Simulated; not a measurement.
Theory: DFT PBE, scalar-relativistic, plane waves, PAW. Cutoff 420 eV, Γ-centred meshes of about 0.25 Å⁻¹ or finer for metals and 0.3 Å⁻¹ for insulators (2π included), Gaussian smearing. No spin polarisation.

These relaxed cells of Zr7Ge both derive from the bcc lattice, more or less distorted, and differ in how Zr and Ge are arranged on its sites.

Cell 1.

```
CELL_PARAMETERS angstrom
7.18314 0.00000 0.00000
0.00000 3.63359 0.00000
-0.47395 0.00000 13.50012
ATOMIC_POSITIONS crystal
Zr 0.99101 0.50000 0.39960
Zr 0.49455 0.50000 0.39106
Zr 0.00899 0.50000 0.60040
Zr 0.50545 0.50000 0.60894
Zr 0.21138 0.00000 0.26722
Zr 0.75743 0.00000 0.25843
Zr 0.24257 0.00000 0.74157
Zr 0.78862 0.00000 0.73278
Zr 0.98364 0.50000 0.88304
Zr 0.53326 0.50000 0.85496
Zr 0.01636 0.50000 0.11696
Zr 0.46674 0.50000 0.14504
Zr 0.72438 0.00000 0.01672
Zr 0.27562 0.00000 0.98328
Ge 0.25455 0.00000 0.49844
Ge 0.74545 0.00000 0.50156
```

Cell 2.

```
CELL_PARAMETERS angstrom
-3.52028 3.52028 3.52028
3.52028 -3.52028 3.52028
3.52028 3.52028 -3.52028
ATOMIC_POSITIONS crystal
Zr 0.00000 0.50000 0.50000
Zr 0.50000 0.50000 0.00000
Zr 0.50000 0.00000 0.50000
Zr 0.00000 0.00000 0.50000
Zr 0.00000 0.50000 0.00000
Zr 0.50000 0.00000 0.00000
Zr 0.50000 0.50000 0.50000
Ge 0.00000 0.00000 0.00000
```

Question: Which of the two orders is favoured, and by what margin per atom?

Answer: Cell 1 (P2/m) is lower; cell 2 (Im-3m) lies 100 meV/atom higher. Cell 1, 22.0 Å³/atom, no gap on its mesh: Zr on its first site is surrounded by 1 Zr at 2.71 Å, 4 Ge at 2.91 Å, 4 Zr at 3.03–3.09 Å, 4 Zr at 3.56–3.63 Å and 1 Zr at 3.83 Å; Zr on its second site has 4 Ge at 2.92–2.93 Å, 1 Zr at 2.94 Å, 5 Zr at 3.16–3.32 Å and 4 Zr at 3.56–3.63 Å; Zr on its third site is surrounded by 9 Zr at 3.03–3.26 Å, 1 Ge at 3.13 Å, 2 Zr at 3.63 Å and 2 Zr at 3.88–3.93 Å; around Ge lie 8 Zr at 2.91–2.93 Å, 2 Zr at 3.13–3.29 Å and 4 Ge at 3.52–3.66 Å; 4 more sites not described. Cell 2, 21.8 Å³/atom, no gap on its mesh: Zr on a site of symmetry 4/mmm has 8 Zr at 3.05 Å, 2 Ge at 3.52 Å and 4 Zr at 3.52 Å; Zr on a site of symmetry -3m is surrounded by 2 Ge at 3.05 Å, 6 Zr at 3.05 Å and 6 Zr at 3.52 Å; around Ge lie 8 Zr at 3.05 Å and 6 Zr at 3.52 Å.

A magnetic state wasn't ruled out in cells without spin, among them Im-3m. Trial moments fell under 0.15 μB along the way in Im-3m; another start might hold them. Cells relaxed within their symmetry can be saddle points. Other orderings may lie lower.

Wall times, where recorded: PBE single point (8 atoms), 29 s on one thread; PBE cell relaxation (2 runs, 8 to 16 atoms), 45 s to 3.5 min each on 1 to 4 threads. They ran on Arm Neoverse V1. Launch command of the longest: `dft run input.yaml --threads 4 --pin off --max-ram 10240MiB --backend cpu --events-out ev --progress --plain --runs-dir out`. The times give a sense of scale, and aren't a controlled comparison. The hosts were shared with other jobs. The program was a development build.
